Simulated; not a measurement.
# Si chain started as a strip of triangles: one chain at several levels of theory, part 2 of 4

How many channels does the Si chain started as a strip of triangles carry, and how sure is the answer?

DFT PBE, plane waves, PAW; relaxation of a chain's period (the session's first sound run).

So far. Step 2 (Relaxation of atoms and period, level PBE, cutoff 420 …): The cell's length comes to 2.490 Å with no moment. That is +15 % against the start, more than a small adjustment.

## 3. The wire at its relaxed period, level PBE, cutoff 420 eV

This step: DFT PBE, plane waves, PAW; channels and complex bands of a perfect chain.

At the relaxed period the Bloch states of the perfect chain are found at each energy: those that move forward count the open channels, and those that decay describe how a disturbance dies away inside the wire itself. An energy step of 0.035 eV is under the 0.039 eV that the program asks for its thermal average at 300 K.

Contents of input.yaml:

```yaml
crystal:
  lattice:
    - [9.0, 0.0, 0.0]
    - [0.0, 7.5, 0.0]
    - [0.0, 0.0, 2.4900367296]
  atoms:
    - { symbol: Si, position: [0.384339543, 0.5, 0.0] }
    - { symbol: Si, position: [0.615660457, 0.5, 0.5] }
kpoints:
  mp_grid: { grid: [1, 1, 33] }
  band_path: { path: ["Γ", Z], npoints: 60 }
scf:
  occupations: { method: fermi_dirac, width: 0.05 }
hamiltonian:
  xc: pbe
output:
  transmission:
    e_range: [-2, 2]
    de: 0.035
    kmesh: [1, 1]
    reduced_basis: true
    leads: [[0, 0]]
  dos: { projected: true, e_range: [-6, 4] }
  write_potential: true
  write_density: true
  volumetric_format: npy
  elf: true
```

Started as:

```bash
$ dft run input.yaml --threads 4 --pin off --max-ram 8192MiB --backend cpu --events-out ev --progress --plain --runs-dir out
```

Numbers of over 12 decimals in the logs are rounded to 6 here.

What it wrote:

```text
[...]
Crystal: 2 atoms, lattice volume = 168.077 Å³
Basis set: ecut = 420 eV, 3291 PW (Γ)
Bands: 8, of which v1, the nominal top of the filled ones, is band 4 counted from 1 (3 counted from 0)
Symmetry: 8 space group operations
[...]
k-points: 17 of 33
[...]
SCF iter   1: F=—  HF=-1269.085009 eV  |F-HF|=—  |Δ(HF+E_count)|=         —  Δρ=1.98e-3  dr2=1.27e-2  ethr=1.77e-3  ⟨swp⟩=7.4  Hψ=1409  notcnv=0
[...]
SCF iter   7: F=-1269.091993 eV  HF=-1269.091993 eV  |F-HF|=1.48e-9  |Δ(HF+E_count)|=   4.89e-9  Δρ=8.24e-7  dr2=2.44e-9  ethr=8.30e-10  ⟨swp⟩=1.3  Hψ=459  notcnv=0
SCF 1 converged in 7 iterations: F = -1269.091993 eV  dr2 = 2.44e-9
[...]
NSCF: frozen V_eff on 61 k-points
transmission: 4 of 24 steps passed
transmission: 8 of 24 steps passed
[...]
transmission: 24 of 24 steps passed
WARN: The output density's exchange-correlation potential varies sharply where the density is thin. Do not read a vacuum level from v_tot or v_xc, or from such a field of the output density. On a cell that repeats whose density bears no net charge and no dipole along the vacuum's axis use v_es (v_loc + v_h of the components); under efield.dipole_correction with no amplitude use v_es + v_field, which holds any externa [...]
SCF converged after 7 iterations
Free energy (F): -1269.091993 eV
[...]
Internal energy: -1269.081737 eV  (E = F + TS)
E sigma→0 (E₀):  -1269.086865 eV
Entropy (-TS):   -0.010257 eV (-5.128 meV/atom)
Fermi energy:    -1.759122 eV
[...]
--- Band table (eV; the first three rows and the last of 17) ---
[...]
--- Transmission ---
  basis      : 595 plane waves across, 4 finite elements along
  points     : 1, standing for a mesh of 1 x 1
  filling    : by the input's occupations and mesh, since the crystals that have channels conduct as metals do. If one of these is a semiconductor, that mesh has misplaced its level
  energies   : 115 from -2.000000 to 1.990000 eV about the Fermi level, 0.035000 eV apart; the leads are filled to 0.000000 eV, and channels, transmission and decay are at -0.005000 eV
  crystal 0  : Si2, at the sites [0, 0], period 2.4900 Å: whole cells are its period
    offset         : up to 0.0000 Å between an atom of the period and one for which it stands
    filled         : 9.5 meV over the level at which it is neutral
    channels       : 4.000000e0 a spin
    conductance    : 4.5915e14 S/m² at 300 K; may be off by some 0.0 % by where its bands' edges are placed, 0.0 % from the distance to neutral
```

Wall time 23 s (4 threads of Arm Neoverse V1, shared host); peak memory 0.6 GiB; 82 s of CPU time.

In the SCF lines HF is the Harris–Foulkes energy and dr2 the Hartree energy of the density residual, in eV; the loop may stop once dr2 is under the threshold and the program's other checks hold. Hψ counts applications of the Hamiltonian.

This step gave:

```yaml
energy_at_zero_smearing: -1269.0869 eV
channels_at_the_energy_nearest_the_fermi_level_one_spin: 4
conductance_of_the_lead_as_this_run_defines_it: 4.000 G₀
band_gap: 0 eV
```

The open channels of the lead, one spin by energy, zero at the Fermi level:

```tsv
energy (eV)	open channels of the lead, one spin
-2.000	4
-1.790	4
-1.615	4
-1.405	4
-1.195	4
-0.985	4
-0.810	4
-0.600	4
-0.390	4
-0.215	4
-0.005	4
0.205	4
0.415	5
0.590	3
0.800	3
1.010	3
1.185	3
1.395	5
1.605	5
1.815	5
```

The slowest values at each energy, most degenerate partners merged, listed up to 1.5 1/Å. Table of Im kz of the slowest decaying states by energy, zero at the Fermi level:

```tsv
energy (eV)	decay 1 (Å⁻¹)	decay 2 (Å⁻¹)	decay 3 (Å⁻¹)	decay 4 (Å⁻¹)
-2.0000	0.808	1.14	1.23	1.29
-1.7550	0.763	1.12	1.21	1.26
-1.5100	0.715	1.09	1.18	1.23
-1.2650	0.664	1.06	1.15	1.21
-0.9850	0.600	1.02	1.12	1.18
-0.7400	0.538	0.988	1.09	1.15
-0.4950	0.467	0.955	1.06	1.12
-0.2500	0.382	0.921	1.02	1.09
-0.0050	0.273	0.885	0.992	1.06
0.2400	0.0493	0.848	0.957	1.03
0.4850	0.0258	0.808	0.922	0.995
0.7650	0.0561	0.761	0.879	0.957
1.0100	0.0570	0.717	0.840	0.922
1.2550	0.0394	0.670	0.798	0.886
1.5000	0.620	0.754	0.848	0.960
1.7450	0.565	0.707	0.809	0.925
```

The electronic bands at the labelled points (eV, zero at the Fermi level):

```tsv
point	band 1	band 2	band 3	band 4	band 5	band 6	band 7	band 8
Γ	-11.45	-7.21	-2.94	-2.51	0.25	2.93	3.42	4.20
halfway	-10.01	-5.80	-1.55	-1.16	0.97	1.57	4.14	4.97
Z	-5.80	-5.80	-1.60	-1.60	2.37	2.37	2.97	2.97
```

The electronic bands as a text plot (rows in eV, shown from -8.0 to 3.0 only):

```
    2.7 |*****               **              ******          ****
    2.3 |                      **         *******           *****
    1.8 |                        **  *****       **     *******
    1.4 |                       *****              ***** ***
    0.9 |                *******     *                ***
    0.5 |****************             *           *****
    0.0 |                              **     *****    ***
   -0.5 |                                ********         **
   -0.9 |                            ********               ***
   -1.4 |                       *********    **                **
   -1.8 |                ************          **              **
   -2.3 |**********************                  **         ***
   -2.7 |***************                           **    ***
   -3.2 |                                            ****
   -3.7 |                                            **
   -4.1 |                                         ***  ***
   -4.6 |                                     ****        **
   -5.0 |                                 ****              ***
   -5.5 |                            *****                     **
   -5.9 |                        ****                          **
   -6.4 |                  ******                            **
   -6.9 |         *********                               ***
   -7.3 |*********                                     ***
   -7.8 |                                           ***
         Γ                                                      Z
```

Electrostatic potential energy in the ca plane at fractional y = 0.500, with atoms of Si within 0.2 Å of it. With pseudopotentials it is smooth inside the atoms' cores, unlike the true potential.

Ten even steps from '_' (-64 eV) to '@' (3 eV), each cell a mean:
```
@@@@@@@@@@@@@@@@@@@@@@@@@@
@@@@@@@@@@@@@@@@@@@@@@@@@@
@@@@@@@@@@@@@@@@@@@@@@@@@@
@@@@@@@@@@@@@@@@@@@@@@@@@@
@@@@@@@@@@@@@@@@@@@@@@@@@@
@@@@@@@@@@@@@@@@@@@@@@@@@@
@@@@@@%%%%########%%%%@@@@
@@%%%%##++--::::--++##%%%%
%%%%##==..________..==##%%
%%%%##==::________::==##%%
%%%%%%##++==----==++##%%%%
%%%%%%%%%%########%%%%%%%%
++++**##%%%%%%%%%%%%##**++
__..::==##%%%%%%%%##==::..
______::++##%%%%##++::____
____::==##%%%%%%%%##==::__
++++**##%%@@@@@@@@%%##**++
%%%%@@@@@@@@@@@@@@@@@@@@%%
@@@@@@@@@@@@@@@@@@@@@@@@@@
@@@@@@@@@@@@@@@@@@@@@@@@@@
@@@@@@@@@@@@@@@@@@@@@@@@@@
@@@@@@@@@@@@@@@@@@@@@@@@@@
@@@@@@@@@@@@@@@@@@@@@@@@@@
@@@@@@@@@@@@@@@@@@@@@@@@@@
```
Columns run along c (2.5 Å; values clipped at the 3rd and 97th percentile), rows up along a (9.0 Å). Atoms in or near the plane, at fractional coordinates: Si at (0.00, 0.38), Si at (0.50, 0.62).

Valence density in the ca plane at fractional y = 0.500, with atoms of Si within 0.2 Å of it. It is the smooth field of the valence electrons, not physical close to the nuclei.

Ten even steps from '0' (0.00 e/Å³) to '9' (0.46 e/Å³), each cell a mean:
```
0000000000000
0000000000000
0000000000000
0000000000000
0000011110000
1112233332211
3345667766543
6678877778876
8899632236998
8899642246998
8899987789998
9999999999999
9999988889999
4579988889975
1247998899742
4578987789875
8887654456788
5443322223344
1111111111111
0000000000000
0000000000000
0000000000000
0000000000000
0000000000000
```
Columns run along c (2.5 Å), rows up along a (9.0 Å). Atoms in or near the plane, at fractional coordinates: Si at (0.00, 0.38), Si at (0.50, 0.62).

ELF in the ca plane at fractional y = 0.500, with atoms of Si within 0.2 Å of it. It is the smooth field of the valence electrons, not physical close to the nuclei.

Ten even steps from '0' (0.00) to '9' (0.94), each cell a mean:
```
0000000000000
0000000000000
0001122221100
1112455554211
2245788887542
4568999999865
6789999999987
7889888888988
7887557755788
6776434434677
6677654456776
7777777777777
6677766667776
3345666666543
7545777777545
7778887788877
9999987789999
9999865568999
9987643346789
7664321123466
3322100001223
1100000000001
0000000000000
0000000000000
```
Columns run along c (2.5 Å), rows up along a (9.0 Å). Atoms in or near the plane, at fractional coordinates: Si at (0.00, 0.38), Si at (0.50, 0.62).

By hand: the program gives 4.5915 × 10^14 S/m² over the cell's cross-section of 67.50 Å² = 6.750 × 10^-19 m², so one cell conducts 3.099 × 10^-4 S. Divided by G0 = 2e²/h = 7.748 × 10^-5 S this is 4.00 G0, a resistance of 3.23 kΩ.

At the computed energy nearest the Fermi level there are 4 channels a spin, and the thermal average gives 4.00 G₀.

## 4. Relaxing the period

This step: DFT RPBE, plane waves, PAW; relaxation of a chain's period.

The relaxation is repeated under another functional. RPBE strengthens the exchange enhancement and tends to longer, weaker bonds than PBE.

Contents of input.yaml:

```yaml
crystal:
  lattice:
    - [9.0, 0.0, 0.0]
    - [0.0, 7.5, 0.0]
    - [0.0, 0.0, 2.17227]
  atoms:
    - { symbol: Si, position: [0.396893333, 0.5, 0.0], spin: 0.3 }
    - { symbol: Si, position: [0.603106667, 0.5, 0.5], spin: 0.3 }
magnetization:
  spin_polarized: true
kpoints:
  mp_grid: { grid: [1, 1, 37] }
scf:
  occupations: { method: fermi_dirac, width: 0.05 }
hamiltonian:
  xc: rpbe
relax:
  cell: { fix: [a, b, alpha, beta, gamma] }
  max_steps: 60
```

What it wrote:

```text
[...]
Crystal: 2 atoms, lattice volume = 146.628 Å³
Basis set: ecut = 420 eV, 2909 PW (Γ), exchange–correlation on 128×108×30 points (8 copies of the dense FFT grid, shifted against one another)
Bands: 9, of which v1, the nominal top of the filled ones, is band 4 counted from 1 (3 counted from 0)
Symmetry: 8 space group operations
[...]
0.000000       0.000000       0.000732
  P = ⅓ Tr σ = -0.0267 GPa (-0.267 kbar)
--- Relaxed structure (9 steps of the walk, 9 accepted, 2 SCFs on fresh bases) ---
[...]
cell:  # Å, volume = 169.0979 Å³
    - [9.0, 0.0, 0.0]
    - [0.0, 7.5, 0.0]
    - [0.0, 0.0, 2.505154]
  atoms:
    - { symbol: Si, position: [0.383833, 0.5, 0.0] }
    - { symbol: Si, position: [0.616167, 0.5, 0.500000] }
[key lines of the parts left out:]
SCF converged after 4 iterations
Magnetization: 0.0000 μB (4.0000 up, 4.0000 down)
Free energy (F): -1275.478304 eV
Fermi energy:    -1.751318 eV
```

The job ended after 15 s (4 threads; peak memory 0.41 GiB).

The steps of the relaxation:

```tsv
step	energy less that of the first step (eV)	largest force component (eV/Å)	pressure (GPa)	volume (Å³)
1	0.0000	4.6937	7.78	146.63
2	-0.8710	2.0472	3.49	153.69
3	-1.1652	0.5893	1.19	159.59
4	-1.2203	0.0428	0.48	164.04
5	-1.2467	0.1031	-0.43	171.20
6	-1.2533	0.1021	-0.04	168.59
7	-1.2540	0.0317	-0.03	169.10
8	-1.2541	0.0022	-0.03	168.97
9*	-1.2579	0.0034	-0.01	168.97
10	-1.2579	0.0008	-0.03	169.10
11*	-1.2579	0.0008	-0.03	169.10
```

Relaxation steps marked * repeat the geometry before them on a plane-wave basis chosen anew for their cell, so energy and pressure can jump there.

The run keeps the 8 symmetry operations that it works with, so distortions that break them were not tested.

```tsv
cell as run	before	after	change
c (Å)	2.172	2.505	+15.3 %
```

The atoms that moved most (Å, along periodic axes as changes of fractional coordinates times the final cell, across vacuum about the mean position):

```tsv
atom	dx	dy	dz	length
Si1	-0.118	0.000	0.000	0.118
Si2	0.118	0.000	0.000	0.118
```

The relaxed structure:

```cif
data_structure
_symmetry_space_group_name_H-M 'P 1'
_symmetry_Int_Tables_number 1
_cell_length_a 9.0000
_cell_length_b 7.5000
_cell_length_c 2.5052
_cell_angle_alpha 90.000
_cell_angle_beta 90.000
_cell_angle_gamma 90.000
_cell_volume 169.10
loop_
_atom_site_label
_atom_site_type_symbol
_atom_site_fract_x
_atom_site_fract_y
_atom_site_fract_z
_atom_site_occupancy
Si1 Si 0.38383 0.50000 0.00000 1
Si2 Si 0.61617 0.50000 0.50000 1
```

The cell's length comes to 2.505 Å, +0.6 % against the first run, with no moment. That is +15 % against the start, more than a small adjustment.

The cell grew by 15.3 % in its periodic edges. First to last step the energy falls by 1.258 eV, across changes of basis; the largest move, 0.12 Å, is that of Si1 and 1 other atom alike.

## 5. The perfect wire, level RPBE, cutoff 420 eV

This step: DFT RPBE, plane waves, PAW; channels and complex bands of a perfect chain.

The channels are counted again under RPBE, at the period that it gave.

Contents of input.yaml:

```yaml
crystal:
  lattice:
    - [9.0, 0.0, 0.0]
    - [0.0, 7.5, 0.0]
    - [0.0, 0.0, 2.505154209]
  atoms:
    - { symbol: Si, position: [0.38383329, 0.5, 0.0] }
    - { symbol: Si, position: [0.61616671, 0.5, 0.5] }
kpoints:
  mp_grid: { grid: [1, 1, 32] }
  band_path: { path: ["Γ", Z], npoints: 60 }
scf:
  occupations: { method: fermi_dirac, width: 0.05 }
hamiltonian:
  xc: rpbe
output:
  transmission:
    e_range: [-2, 2]
    de: 0.035
    kmesh: [1, 1]
    reduced_basis: true
    leads: [[0, 0]]
  dos: { projected: true, e_range: [-6, 4] }
```

What it wrote:

```text
[...]
Crystal: 2 atoms, lattice volume = 169.098 Å³
Basis set: ecut = 420 eV, 3311 PW (Γ)
Bands: 8, of which v1, the nominal top of the filled ones, is band 4 counted from 1 (3 counted from 0)
Symmetry: 8 space group operations
[...]
k-points: 17 of 32
[...]
Fermi energy:    -1.719855 eV
[...]
--- Band table (eV; the first three rows and the last of 17) ---
[...]
--- Transmission ---
  basis      : 595 plane waves across, 4 finite elements along
  points     : 1, standing for a mesh of 1 x 1
[...]
crystal 0  : Si2, at the sites [0, 0], period 2.5052 Å: whole cells are its period
[...]
filled         : 13.0 meV over the level at which it is neutral
    channels       : 4.000000e0 a spin
[...]
[key lines of the parts left out:]
SCF converged after 7 iterations
Free energy (F): -1275.470244 eV
```

Wall time 24 s (4 threads); peak memory 0.62 GiB.

Table of open channels of the lead, one spin by energy, zero at the Fermi level:

```tsv
energy (eV)	open channels of the lead, one spin
-2.00	4
-1.90	4
-1.79	4
-1.69	4
-1.58	4
-1.48	4
-1.37	4
-1.23	4
-1.12	4
-1.02	4
-0.92	4
-0.81	4
-0.70	4
-0.60	4
-0.49	4
-0.39	4
-0.28	4
-0.18	4
-0.07	4
-0.01	4
0.07	4
0.17	4
0.28	4
0.38	5
0.48	3
0.59	3
0.69	3
0.80	3
0.91	3
1.01	3
1.11	3
1.22	3
1.36	3
1.47	5
1.57	5
1.68	5
1.78	5
1.89	5
1.99	5
```

At the computed energy nearest the Fermi level there are 4 channels a spin, and the thermal average gives 4.00 G₀.

## 6. The relaxed wire, cutoff 500 eV

This step: DFT r2SCAN, plane waves, PAW; relaxation of a chain's period.

The relaxation is repeated under another functional. r2SCAN also reads the kinetic-energy density; it often gives larger moments and wider gaps than PBE, at a higher cost. Against the first PBE run of this kind, the cutoff is 500 eV against 420.

Contents of input.yaml:

```yaml
crystal:
  lattice:
    - [9.0, 0.0, 0.0]
    - [0.0, 7.5, 0.0]
    - [0.0, 0.0, 2.17227]
  atoms:
    - { symbol: Si, position: [0.396893333, 0.5, 0.0], spin: 0.3 }
    - { symbol: Si, position: [0.603106667, 0.5, 0.5], spin: 0.3 }
magnetization:
  spin_polarized: true
kpoints:
  mp_grid: { grid: [1, 1, 37] }
scf:
  occupations: { method: fermi_dirac, width: 0.05 }
hamiltonian:
  xc: r2scan
relax:
  cell: { fix: [a, b, alpha, beta, gamma] }
  max_steps: 60
```

What it wrote:

```text
[...]
Crystal: 2 atoms, lattice volume = 146.628 Å³
Basis set: ecut = 500 eV, 3665 PW (Γ), exchange–correlation on 288×240×64 points (64 copies of the dense FFT grid, shifted against one another)
Bands: 9, of which v1, the nominal top of the filled ones, is band 4 counted from 1 (3 counted from 0)
Symmetry: 8 space group operations
[...]
0.000000       0.000000       0.005311
  P = ⅓ Tr σ = -0.0259 GPa (-0.259 kbar)
--- Relaxed structure (13 steps of the walk, 12 accepted, 1 SCFs on fresh bases) ---
[...]
cell:  # Å, volume = 166.9831 Å³
    - [9.0, 0.0, 0.0]
    - [0.0, 7.5, 0.0]
    - [0.0, 0.0, 2.473824]
  atoms:
    - { symbol: Si, position: [0.385623, 0.500000, 0.0] }
    - { symbol: Si, position: [0.614377, 0.500000, 0.500000] }
[key lines of the parts left out:]
SCF converged after 6 iterations
Magnetization: 0.0000 μB (4.0000 up, 4.0000 down)
Free energy (F): -1275.221284 eV
Fermi energy:    -1.736681 eV
```

Wall time 92 s (4 threads); peak memory 0.82 GiB; 6 min of CPU time.

The steps of the relaxation:

```tsv
step	energy less that of the first step (eV)	largest force component (eV/Å)	pressure (GPa)	volume (Å³)
1	0.0000	4.3696	7.18	146.63
2	-0.7349	1.7657	3.10	153.08
3	-0.9580	0.6589	1.14	158.49
4	-0.9839	0.3532	-0.49	164.35
5	-0.9950	0.0803	-0.10	162.89
6	-0.9956	0.0326	0.02	162.78
7	-0.9990	0.0889	0.27	163.26
8	-0.9918	0.6553	0.60	165.31
9	-1.0067	0.0482	0.27	164.26
10	-1.0113	0.2589	0.00	167.93
11	-1.0156	0.0372	0.03	166.68
12	-1.0158	0.0126	-0.05	167.04
13	-1.0158	0.0029	-0.03	166.98
14*	-1.0161	0.0030	-0.03	166.98
```

Relaxation steps marked * repeat the geometry before them on a plane-wave basis chosen anew for their cell, so energy and pressure can jump there. Relaxation step 8 was tried and not accepted.

The run keeps the 8 symmetry operations that it works with, so distortions that break them were not tested.

```tsv
cell as run	before	after	change
c (Å)	2.172	2.474	+13.9 %
```

The atoms that moved most (Å, along periodic axes as changes of fractional coordinates times the final cell, across vacuum about the mean position):

```tsv
atom	dx	dy	dz	length
Si1	-0.101	0.000	0.000	0.101
Si2	0.101	0.000	0.000	0.101
```

The relaxed structure:

```xyz
2
Lattice="9.0000 0.0000 0.0000 0.0000 7.5000 0.0000 0.0000 0.0000 2.4738" Properties=species:S:1:pos:R:3
Si    3.4706    3.7500    0.0000
Si    5.5294    3.7500    1.2369
```

The cell's length comes to 2.474 Å, -0.7 % against the first run, with no moment. That is +14 % against the start, more than a small adjustment.

The cell grew by 13.9 % in its periodic edges. From the first step to the last the energy fell by 1.016 eV, across changes of basis, and the largest move was 0.10 Å (Si1 and 1 other atom alike).

(Part 2 of 4 ends here.)

[Logs are printed without paths, hosts, clocks, repeated set-up lines and the standing remarks that a program may print on its own settings, such as how far it seeks lower states.]

[Hosts, paths, dates, database ids (printed as entryN), source tags and the programs' standing remarks are cut or masked in the printed files.]
